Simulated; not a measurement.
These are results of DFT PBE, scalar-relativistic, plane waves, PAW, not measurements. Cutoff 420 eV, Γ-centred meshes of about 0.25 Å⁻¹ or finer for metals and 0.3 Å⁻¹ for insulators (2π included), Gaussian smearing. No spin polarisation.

Relaxed structures of TiRu₄, with energies over the first row. Coordination counts all near atoms (those within 1.25 times the shortest distance at each site).

```tsv
#	form	sites	V (Å³/atom)	coordination	ΔE (meV/atom)
1	I4/m	Ti 2a; Ru 8h	14.3	Ti 12, Ru 12	0
2	P-3m1	Ti 1a; Ru 2d, 2d	14.3	Ti 12, Ru 12	79
```

A further structure, relaxed alike:

```
CELL_PARAMETERS angstrom
4.77156 0.00000 0.00000
0.00000 4.34934 0.00000
-2.44921 0.00000 6.84454
ATOMIC_POSITIONS crystal
Ti 0.24895 0.75000 0.19902
Ti 0.75105 0.25000 0.80098
Ru 0.53660 0.25000 0.39914
Ru 0.46340 0.75000 0.60086
Ru 0.34524 0.25000 0.00553
Ru 0.07021 0.75000 0.79305
Ru 0.13762 0.25000 0.59604
Ru 0.92979 0.25000 0.20695
Ru 0.86238 0.75000 0.40396
Ru 0.65476 0.75000 0.99447
```

Question: Where does it fall in the ranking, and at what energy?

Answer: It is the lowest, 25 meV/atom below row 1, with space group P2_1/m (No. 11) and 14.2 Å³/atom. Counting all near atoms, this cell and row 1 both have Ti 12, Ru 12. Ti has 12 Ru at 2.67–2.81 Å; Ru on its first site is surrounded by 9 Ru at 2.67–2.76 Å and 3 Ti at 2.72–2.75 Å; Ru on its second site is surrounded by 8 Ru at 2.65–2.83 Å and 4 Ti at 2.71–2.81 Å; Ru on its third site has 9 Ru at 2.66–2.83 Å and 3 Ti at 2.67–2.78 Å; 1 more site not described.

The k mesh leaves some 4 meV/atom of noise in the energy of each metallic cell. Trial moments fell under 0.15 μB along the way in P2_1/m, I4/m and P-3m1; another start might hold them. With atoms moved at random, the further cell came back. Row 1 and row 2 had no clear such test and can be saddle points. Some candidate types were left out of the draw beforehand, so a known form may be missing.

Wall-clock times, where recorded: PBE single point (3 runs, 5 to 10 atoms), 7.5 to 68 s each on one thread; PBE cell relaxation (3 runs, 5 to 10 atoms), 47 s to 7.7 min each on one thread; PBE phonon run, 16 min on 3 threads. They ran on Intel Xeon Platinum 8488C (Sapphire Rapids). Launch command of the longest: `dft run input.yaml --threads 3 --pin off --max-ram 7680MiB --backend cpu --events-out ev --progress --plain --runs-dir out`. This isn't a like-for-like benchmark. The hosts were shared with other jobs. The program was a development build.
